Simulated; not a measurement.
Level of theory: DFT PBE, scalar-relativistic, plane waves, PAW. Settings: cutoff 420 eV, Γ-centred meshes spaced at most about 0.3 Å⁻¹ (2π included), Gaussian smearing. No spin polarisation in the final relaxations.

These are static total energies at zero pressure.

Two forms of ZrTi₃O₈ were relaxed alike.

A.

Space group C2 (No. 5). a = 5.478 Å, b = 5.479 Å, c = 9.937 Å, α = 90.00°, β = 90.08°, γ = 90.00°
```csv
atom,site,symmetry,x,y,z
Zr,2a,2,0.5000,0.1273,0.0000
Ti,4c,1,0.2343,0.8610,0.7357
Ti,2b,2,0.5000,0.6369,0.5000
O,4c,1,0.5012,0.1281,0.7778
O,4c,1,0.5008,0.6266,0.3009
O,4c,1,0.7503,0.8777,0.0617
O,4c,1,0.2483,0.8748,0.5380
```

B.

Space group P-4m2 (No. 115). a = 3.452 Å, b = 3.452 Å, c = 10.600 Å, α = 90.00°, β = 90.00°, γ = 90.00°
```
atom  site  symmetry       x       y       z
  Zr    1b      -4m2  0.5000  0.5000  0.0000
  Ti    2e      2mm.  0.0000  0.0000  0.7456
  Ti    1c      -4m2  0.5000  0.5000  0.5000
   O    2g      2mm.  0.0000  0.5000  0.8263
   O    2g      2mm.  0.0000  0.5000  0.3339
   O    2g      2mm.  0.0000  0.5000  0.0943
   O    2g      2mm.  0.0000  0.5000  0.5789
```

Task: Which form is favoured at zero pressure, and by what margin per atom?

Result: A is lower, by 134 meV/atom. A has Zr and Ti ordered on anatase sites, space group C2 (No. 5), 12.4 Å³/atom and a gap of 2.24 eV on its mesh; B has Zr and Ti ordered on fluorite sites, space group P-4m2 (No. 115), 10.5 Å³/atom and a gap of 2.42 eV. Counting O atoms around Ti and Zr (those within 1.25 times the shortest such distance or 1.15 times the sum of covalent radii; a plus sign parts nearer from farther groups), A has Zr 6, Ti 6 and B has Zr 4+4, Ti 4+4. The lower one is the more open, so pressure narrows the difference. In A, around Zr lie 4 O at 2.03 Å, 2 O at 2.21 Å and 4 Ti at 3.19–3.34 Å; Ti on a site of symmetry 1 is surrounded by 1 O at 1.85 Å, 5 O at 1.97–2.11 Å, 2 Ti at 3.02–3.07 Å and 2 Zr at 3.19–3.34 Å; O on its first site is surrounded by 1 Ti at 1.85 Å, 1 Ti at 2.11 Å and 1 Zr at 2.21 Å; 4 more sites not described. In B, around Zr lie 4 O at 1.99 Å, 4 O at 2.52 Å, 4 Zr at 3.45 Å and 8 Ti at 3.64 Å; Ti on a site of symmetry 2mm is surrounded by 4 O at 1.92–1.93 Å, 4 O at 2.42–2.47 Å, 8 Ti at 3.45–3.57 Å and 4 Zr at 3.64 Å; O on its first site has 2 Ti at 1.93 Å and 2 Zr at 2.52 Å; 4 more sites not described. Both come from invented guesses.

Kohn–Sham gaps at this level usually fall short of measured ones. Cells relaxed within their symmetry can be saddle points. The C2 cell of ZrTi3O8 came from shaking the P-4m2 one.

Time and hardware: of two of the runs behind this (PBE cell relaxation; inputs of 12 atoms), the shorter took 20 s of wall time and the longer 55 s, on 4 threads of Intel Xeon 6975P-C (Granite Rapids). Launch command: `dft run input.yaml --threads 4 --pin off --max-ram 8192MiB --backend cpu --events-out ev --progress --plain --runs-dir out`. The hosts were shared with other jobs. The program was a development build.
